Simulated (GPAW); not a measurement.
A run of GPAW 26.7.0 is set up as follows.

The input run.py:

```python
from ase import Atoms
from ase.dft.bandgap import bandgap
from ase.io import write
from ase.units import GPa
from gpaw import GPAW, PW

atoms = Atoms(['Cu', 'Cu', 'O', 'O'],
              cell=[[3.1754955, 0.0, 0.0],
                    [0.0, 3.1754955, 0.0],
                    [0.0, 0.0, 4.64953187]],
              scaled_positions=[[-0.001959, 0.000947, -0.004553],
                                [0.499648, 0.507327, 0.001785],
                                [0.505496, -0.003917, 0.26765],
                                [-0.002178, 0.500341, 0.724971]],
              pbc=True)

calc = GPAW(mode=PW(800),
            xc='PBE',
            kpts={'size': (8, 8, 6), 'gamma': True},
            occupations={'name': 'fermi-dirac', 'width': 0.05},
            nbands=33,
            convergence={'density': 1e-05, 'energy': 1e-05},
            maxiter=150,
            txt='gpaw.txt')
atoms.calc = calc
energy = atoms.get_potential_energy()
forces = atoms.get_forces()
stress = atoms.get_stress()
calc.write('gs.gpw')
write('result.traj', atoms)
print(f'Energy: {energy:.6f} eV')
print('Forces (eV/A):')
print(forces.round(4))
print('Stress (GPa):', (stress / GPa).round(3))
print('Fermi level:', round(calc.get_fermi_level(), 4), 'eV')
print(f'Gap: {bandgap(calc)[0]:.4f} eV, direct: {bandgap(calc, direct=True)[0]:.4f} eV')
```

Potentials or basis: GPAW PAW data sets (gpaw-data 1.2.1), pw.

Run with:

```bash
$ OMP_NUM_THREADS=1 python run.py
```

**Question.** Estimate the pressure.

**Answer.** 16.9 GPa.

**Question.** Predict the band gap on the k mesh.

**Answer.** None (metal or under the smearing width).

**Question.** Predict the largest force.

**Answer.** 0.983 eV/Å.

Stress tensor (GPa, compression positive):
```
29.92  0.03 -0.31
 0.03 29.79  0.41
-0.31  0.41 -8.87
```

Caveat: with this Cu data set, volumes or pressures lay over 1.5 % or 2 GPa off other programs in two to four cells of ten; the run has no spin polarisation; semilocal functionals often make such compounds metallic where correlation or magnetic order opens a gap, which also shifts bond lengths.

Time and hardware: the PBE single point behind this (4 atoms in its input) took 13 min on one thread of Intel Xeon at 2.5 GHz (Skylake/Cascade Lake). The host was shared, so the time is rough.
